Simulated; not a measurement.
AcI (space group P6_3/mmc, from a cell of LaI)

The computed numbers are results of PBE, scalar-relativistic (no spin polarisation) in a plane-wave PAW code at 600 eV, 10×10×4 k-mesh, Gaussian smearing of 0.05 eV. The datasets are the program's generated set soft_2.

```yaml
crystal:
  lattice:
    - [4.06414, 0.00000, 0.00000]
    - [-2.03207, 3.51965, 0.00000]
    - [0.00000, 0.00000, 10.52578]
  atoms:
    - { symbol: Ac, position: [0.00000, 0.00000, 0.00000] }
    - { symbol: Ac, position: [0.00000, 0.00000, 0.50000] }
    - { symbol: I, position: [0.33333, 0.66667, 0.25000] }
    - { symbol: I, position: [0.66667, 0.33333, 0.75000] }
```

The structure was built from a prototype; whether the compound forms in it isn't claimed.

The geometry was relaxed with PBE and stays fixed; the gap of the first row includes a band path, the others are on their meshes. A negative pressure means that the level wants a smaller cell.

| level | k-mesh | gap (eV) | P (GPa) | f electrons (Löwdin) | rough cost (core-min) |
| --- | --- | --- | --- | --- | --- |
| PBE | 10×10×4 | metal | 0.0 | 0.35 | – |

(1) One more run on this cell gave a gap of zero (metallic), a pressure of -0.1 GPa. Which level was it?
A. PBEsol (10×10×4)
B. r²SCAN (10×10×4)
C. LDA (10×10×4)
D. PBE with spin–orbit coupling (10×10×4)

(2) One more run on this cell gave a gap of zero (metallic), a pressure of -3.4 GPa. Which level was it?
A. LDA (10×10×4)
B. PBE with spin–orbit coupling (10×10×4)
C. PBEsol (10×10×4)
D. r²SCAN (10×10×4)

Answers:

(1) D.

(2) A.

The levels offered and not asked for:
```
 level   k-mesh  gap (eV)  P (GPa)  f electrons (Löwdin)  rough cost (core-min)
PBEsol  10×10×4     metal     -2.3                  0.35                    0.5
r²SCAN  10×10×4     metal      0.2                  0.35                    0.7
```

**Why the levels differ.**

To first order a pressure P at this geometry moves the equilibrium volume by ΔV/V ≈ P/B0, with B0 = 32 GPa from PBE's equation of state: r²SCAN 0.24/32.4 = +0.7 %, about 37.9 Å³/atom; PBEsol −2.33/32.4 = −7.2 %, about 34.9 Å³/atom; LDA −3.39/32.4 = −10.4 %, about 33.7 Å³/atom (from 37.64). These are estimates, not relaxations, and those over 6 % overshoot where the cell shrinks, since it stiffens.

The pressures rise from LDA over PBEsol to PBE. The gradient terms favour an uneven density and so weaken the binding; PBEsol's are smaller than PBE's, and LDA has none.

Pressures are a third of the stress tensor's trace; costs are rough, on shared cores.
